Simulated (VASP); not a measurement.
Wanted: the native input for a VASP 6.6.1 run.

```yaml
Task: single point
Functional: PBEsol
Potentials_or_basis: VASP PAW PBE potentials, release 64 (H, Cl)
Cutoff: 520 eV
k_mesh: 3 × 3 × 5, shifted
Occupations: tetrahedron
Spin: no spin polarisation
Dipole_correction: no
Further_INCAR_settings: ALGO = Normal; EDIFF = 1e-06; NBANDS = 26
```

The structure of HCl lies in POSCAR:

```
HCl
1.0
   -2.7559746200      2.6444029900      5.4571937500
    2.7297799400     -2.8193054100      5.5315486300
    2.8657890500      2.8547659800     -0.0502742800
H Cl
4 4
Direct
    0.9980070000      0.9924380000      0.9712070000
    0.9893530000      0.5055610000      0.5042100000
    0.4968280000      0.9867010000      0.4853380000
    0.4995870000      0.4865090000      0.0291420000
    0.2491830000      0.2518910000      0.0100680000
    0.2436690000      0.7524410000      0.4870500000
    0.7533590000      0.2479400000      0.4733630000
    0.7394550000      0.7625150000      0.0033380000
```

The cell was built by a generator and needn't be a form met in nature.

The input as run:

INCAR

```
  PREC = Accurate
  ENCUT = 520
  EDIFF = 1E-6
  ISMEAR = -5
  SIGMA = 0.1
  LREAL = False
  LASPH = True
  NELM = 100
  ALGO = Normal
  ISIF = 2
  LWAVE = False
  LCHARG = True
  GGA = PS
  LELF = True
  LVHAR = True
  NBANDS = 26
```

KPOINTS

```
Automatic mesh
0
Gamma
  3 3 5
  0 0.5 0.5
```

Potentials or basis: VASP PAW PBE potentials, release 64 (H, Cl).

Command:

```bash
$ cat potpaw_PBE.64/H/POTCAR potpaw_PBE.64/Cl/POTCAR > POTCAR
$ mpirun -np 1 vasp_std > vasp.out
```

Results of the run:

The pressure is -10.0 GPa, the largest force is 0.692 eV/Å and the band gap on the k mesh is 0.31 eV.

Caveat: the PAW data sets were made with another functional, which shifts forces and pressure a little.

It took 60 s on 1 thread of AMD EPYC 9R45 (Zen 5), with other jobs on the host, peak memory 0.25 GiB.
